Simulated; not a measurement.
Computed with DFT PBE, scalar-relativistic, plane waves, PAW. All cells share a 420 eV cutoff and Γ-centred k meshes spaced at most about 0.3 Å⁻¹ (2π included). No spin polarisation.

Temperature and zero-point effects are left out.

Two forms of AgSn2SeI3 were relaxed alike.

A.

```
CELL_PARAMETERS angstrom
4.68003 0.00000 0.00000
-0.04644 7.13110 0.00000
-2.33635 -2.00057 8.93057
ATOMIC_POSITIONS crystal
Ag 0.51848 0.78342 0.04909
Sn 0.35258 0.59586 0.71840
Sn 0.19282 0.99804 0.40146
Se 0.32190 0.22434 0.66787
I 0.60769 0.15465 0.22204
I 0.74744 0.68917 0.50648
I 0.99656 0.56182 0.00923
```

B.

```
CELL_PARAMETERS angstrom
4.02369 0.00000 0.00000
0.00000 5.19211 6.12497
0.00000 -5.19211 6.12497
ATOMIC_POSITIONS crystal
Ag 0.00000 0.99969 0.99969
Sn 0.50000 0.51707 0.91895
Sn 0.50000 0.91895 0.51707
Se 0.00000 0.79065 0.79065
I 0.00000 0.22453 0.22453
I 0.00000 0.33276 0.71634
I 0.00000 0.71634 0.33276
```

**Question.** Which form is favoured at zero pressure, and by what margin per atom?

**Answer.** A is lower, by 16 meV/atom. A has space group P1 (No. 1), 42.6 Å³/atom and a gap of 1.22 eV on its mesh; B has space group Amm2 (No. 38), 36.6 Å³/atom and a gap of 0.87 eV. Counting I or Se atoms around Ag and Sn (for each partner element, those within 1.25 times its shortest distance or 1.15 times the sum of covalent radii, where it is the nearest in units of that sum or under 1.3; a plus sign parts groups by distance over the sum of covalent radii), A has Ag 3, Sn 1+4 and B has Ag 2+2, Sn 4+2. The lower one is the more open, so pressure narrows the difference. Both come from invented guesses. The lowest form computed isn't among them: it has space group P1 (No. 1), 38.7 Å³/atom and lies 68 meV/atom below the best shown.

These runs have no spin–orbit coupling, which can matter for I. Kohn–Sham gaps at this level usually fall short of measured ones. The missing spin–orbit coupling can work the other way here. Cells relaxed within their symmetry can be saddle points. Some structure types and database cells were kept out of the candidates from the start, so a known form may be missing.
